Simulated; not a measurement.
An input and the part of its output that reports the observables at the nuclei.

The cell is a COD entry, relaxed with PBE at fixed cell and then changed (volume scaled by 1.06, ions relaxed).

```yaml
crystal:
  lattice:
    - [4.4421981641, -7.7837242864, 0.0]
    - [4.4421981641, 7.7837242864, 0.0]
    - [0.0, 0.0, 4.6578972567]
  atoms:
    - { symbol: Be, position: [0.1180709227, 0.2250017034, 0.155703309] }
    - { symbol: Be, position: [0.8819290773, 0.7749982966, 0.655703309] }
    - { symbol: Be, position: [0.7749982966, 0.8819290773, 0.155703309] }
    - { symbol: Be, position: [0.2250017034, 0.1180709227, 0.655703309] }
    - { symbol: Be, position: [0.1061210832, 0.5478969225, 0.1504641164] }
    - { symbol: Be, position: [0.8938789168, 0.4521030775, 0.6504641164] }
    - { symbol: Be, position: [0.4521030775, 0.8938789168, 0.1504641164] }
    - { symbol: Be, position: [0.5478969225, 0.1061210832, 0.6504641164] }
    - { symbol: Si, position: [0.2116715455, 0.4389681471, 0.6519475161] }
    - { symbol: Si, position: [0.7883284545, 0.5610318529, 0.1519475161] }
    - { symbol: Si, position: [0.5610318529, 0.7883284545, 0.6519475161] }
    - { symbol: Si, position: [0.4389681471, 0.2116715455, 0.1519475161] }
    - { symbol: H, position: [0.8016417334, 0.1983582666, 0.4317588244] }
    - { symbol: H, position: [0.1983582666, 0.8016417334, 0.9317588244] }
    - { symbol: H, position: [0.134939629, 0.865060371, 0.4439852765] }
    - { symbol: H, position: [0.865060371, 0.134939629, 0.9439852765] }
    - { symbol: O, position: [0.1677596227, 0.4161136197, 0.0028472322] }
    - { symbol: O, position: [0.8322403773, 0.5838863803, 0.5028472322] }
    - { symbol: O, position: [0.5838863803, 0.8322403773, 0.0028472322] }
    - { symbol: O, position: [0.4161136197, 0.1677596227, 0.5028472322] }
    - { symbol: O, position: [0.1633475846, 0.2489712552, 0.5063803367] }
    - { symbol: O, position: [0.8366524154, 0.7510287448, 0.0063803367] }
    - { symbol: O, position: [0.7510287448, 0.8366524154, 0.5063803367] }
    - { symbol: O, position: [0.2489712552, 0.1633475846, 0.0063803367] }
    - { symbol: O, position: [0.0852448809, 0.5048903757, 0.5011559694] }
    - { symbol: O, position: [0.9147551191, 0.4951096243, 0.0011559694] }
    - { symbol: O, position: [0.4951096243, 0.9147551191, 0.5011559694] }
    - { symbol: O, position: [0.5048903757, 0.0852448809, 0.0011559694] }
    - { symbol: O, position: [0.4182211717, 0.5817788283, 0.5860786391] }
    - { symbol: O, position: [0.5817788283, 0.4182211717, 0.0860786391] }
    - { symbol: O, position: [0.2417382833, 0.7582617167, 0.0889898649] }
    - { symbol: O, position: [0.7582617167, 0.2417382833, 0.5889898649] }
    - { symbol: O, position: [0.908591037, 0.091408963, 0.1001904355] }
    - { symbol: O, position: [0.091408963, 0.908591037, 0.6001904355] }
kpoints:
  mp_grid: { grid: [3, 3, 5] }
scf:
  occupations: { method: fermi_dirac, width: 0.02 }
hamiltonian:
  xc: pbe
  pseudopotentials: { kind: paw }
output:
  forces: true
  stress: true
  populations: true
  efg:
    quadrupole_moments_barn: { Be: 0.05288, H: 0.00285783, O: -0.02558 }
    contact_densities: true
relax:
  f_tol: 0.02
  max_steps: 60
```

```sh
dft run input.yaml --threads 1 --pin off --max-ram 3072MiB --backend cpu --events-out ev --progress --plain --runs-dir out
```

The run relaxes the ions first, and the block belongs to the relaxed positions.

Of the output, the block on the nuclei alone is shown; the set-up, the SCF iterations, energies, forces and stress are cut. One atom of each set with nearly equal values is shown.

```
--- PAW observables at the nuclei: V_zz in 10²¹ V/m², potentials from the cell's mean, atoms counted from 1 ---
  atom   1  Be V_zz =    -0.190674   η = 0.6371   by run symmetry: allowed   C_q = -0.2438 MHz
            electrostatic potential = -240.303459 V   contact ρ = 238.436914 e/Å³
  atom   5  Be V_zz =    -0.137570   η = 0.6897   by run symmetry: allowed   C_q = -0.1759 MHz
            electrostatic potential = -240.299480 V   contact ρ = 238.444311 e/Å³
  atom   9  Si V_zz =    -0.434794   η = 0.9273   by run symmetry: allowed
            electrostatic potential = -1355.031738 V   contact ρ = 12802.461274 e/Å³
  atom  13  H  V_zz =    +4.062922   η = 0.0779   by run symmetry: allowed   C_q = +0.2808 MHz
            electrostatic potential = -37.225815 V   contact ρ = 3.017206 e/Å³
  atom  15  H  V_zz =    +4.118943   η = 0.0786   by run symmetry: allowed   C_q = +0.2846 MHz
            electrostatic potential = -37.254796 V   contact ρ = 3.030906 e/Å³
  atom  17  O  V_zz =    -6.678860   η = 0.7185   by run symmetry: allowed   C_q = +4.1310 MHz
            electrostatic potential = -619.379896 V   contact ρ = 2154.065003 e/Å³
  atom  21  O  V_zz =    -6.613595   η = 0.7870   by run symmetry: allowed   C_q = +4.0907 MHz
            electrostatic potential = -619.369522 V   contact ρ = 2153.892465 e/Å³
  atom  25  O  V_zz =    -6.541903   η = 0.6853   by run symmetry: allowed   C_q = +4.0463 MHz
            electrostatic potential = -619.368691 V   contact ρ = 2153.955473 e/Å³
  atom  29  O  V_zz =    +9.609233   η = 0.1232   by run symmetry: allowed   C_q = -5.9435 MHz
            electrostatic potential = -619.181353 V   contact ρ = 2153.818958 e/Å³
  atom  31  O  V_zz =   +11.752371   η = 0.6843   by run symmetry: allowed   C_q = -7.2691 MHz
            electrostatic potential = -619.216903 V   contact ρ = 2154.019753 e/Å³
  atom  33  O  V_zz =   +11.897149   η = 0.6853   by run symmetry: allowed   C_q = -7.3586 MHz
            electrostatic potential = -619.268836 V   contact ρ = 2153.950983 e/Å³
```

The relaxation (7 steps) took 2.5 min of wall time (2.5 min of CPU time) and 0.86 GiB at its peak, on 1 thread of Intel Xeon Platinum 8488C (Sapphire Rapids) (x86_64; 16 cores open to the job, memory cap 3.0 GiB, no GPU), a shared host with a load of 0.1 a core.
